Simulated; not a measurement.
# ScAs in the rocksalt structure

Level of theory: DFT, PBE with spin–orbit coupling, two-component spinors; plane waves to 420 eV with PAW datasets, 10×10×10 k-mesh, Gaussian smearing of 0.05 eV. The datasets are the program's generated set soft_2.

```xyz
2
Lattice="0.0000 2.7417 2.7417 2.7417 0.0000 2.7417 2.7417 2.7417 0.0000" Properties=species:S:1:pos:R:3 pbc="T T T"
Sc    2.7417    2.7417    2.7417
As    0.0000    0.0000    0.0000
```

The start was a prototype's sites filled with these elements; the Crystallography Open Database holds the compound in this structure.

The cell is relaxed to zero pressure at this level.

Path: Γ–X–U | K–Γ–L–W–X, with Γ = (0.000, 0.000, 0.000), X = (0.500, 0.000, 0.500), U = (0.625, 0.250, 0.625), K = (0.375, 0.375, 0.750), L = (0.500, 0.500, 0.500), W = (0.500, 0.250, 0.750) in reciprocal vectors of the calculation's cell.

Question: Is it a metal or an insulator, and if it has a gap, where are the band edges on this path?

Answer: A metal: bands cross the Fermi level.

Levels between -5 and 3 eV from the Fermi level at the path's named points:
| point | below E_F (eV) | above E_F (eV) |
| --- | --- | --- |
| Γ |  | 0.58 0.58 0.92 0.92 0.92 0.92 0.93 0.93 0.95 0.95 0.95 0.95 1.33 1.33 1.33 1.33 |
| X | -3.76 -3.76 -1.12 -1.12 -0.93 -0.93 -0.59 -0.59 | 1.98 1.98 2.80 2.80 2.82 2.82 |
| U and K | -3.44 -3.44 -3.16 -3.16 -1.61 -1.61 | 1.04 1.04 2.56 2.56 2.90 2.90 |
| L | -4.89 -4.89 -2.06 -2.06 -1.94 -1.94 | 2.40 2.40 2.40 2.40 2.83 2.83 |
| W | -3.12 -3.12 -3.03 -3.03 -2.49 -2.49 | 2.10 2.10 2.14 2.14 2.69 2.69 2.81 2.81 |

Formal charges Sc³⁺, As³⁻ balance and leave closed shells on every ion, yet the run finds no gap: the anions' valence bands overlap the cations' empty bands by 1.5 eV on the mesh. A better functional would shrink the overlap, but with one this large it would likely leave a semimetal or metal.

The run behind this (2 atoms in its input, 2 SCF iterations) took 15 s (wall time) on 4 threads of Intel Xeon Platinum 8259CL (Skylake/Cascade Lake), with a peak memory of 0.71 GiB. Command: `dft run input.yaml --threads 4 --pin off --max-ram 7168MiB --backend cpu --events-out ev --progress --plain --runs-dir out`. The host was shared, so the time is rough. The program was a development build.
